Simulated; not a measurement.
# SnSeS: a layer's gap in an electric field

A free-standing slab of SnSeS, 3 atoms in a cell of 3.745 × 3.745 Å, 3.08 Å thick (1T type), built from a prototype, its stability not tested in these runs. The program: PBE+D3(BJ), PAW, 420 eV, 9×9×1 mesh. A field x is applied in the vacuum along the normal, positive from the Se side to the S side, atoms held; the gap is the least over mesh and band path.

| x (V/Å) | gap y (eV) |
| --- | --- |
| -0.20 | 0.916 |
| 0.10 | 0.937 |
| 0.20 | 0.944 |
| 0.35 | ? |

Problem. Fit y = E0 + c1 x + c2 x² to the other rows, say what c1 and c2 tell, and predict the missing gap.

Solution. As many rows as coefficients, so the curve passes through them. y = 0.9300 + 0.07000 x + 0 x². The linear term, 0.070 eV per V/Å, needs a layer whose two sides differ, so that the two edge states have their centres apart along the normal; the quadratic term, 0 meV at the largest field, is too small for rows at 1 meV to fix. At x = 0.35 the fit asked for gives 0.955 eV. The run gave 0.955 eV, the same to the digits shown. The form still works here, 37 % of the fitted range beyond its end.

Spin-orbit coupling is left out; it would lift a valence top of Se p states by 0.1 to 0.15 eV. Semilocal functionals give gaps under the measured ones; changes of the gap mostly carry over better.

Run times: 4 timed runs behind this (PBE+D3(BJ) single point; inputs of 3 atoms) took 24 to 25 s of wall time each, on one thread (processor not recorded). The program was a development build.
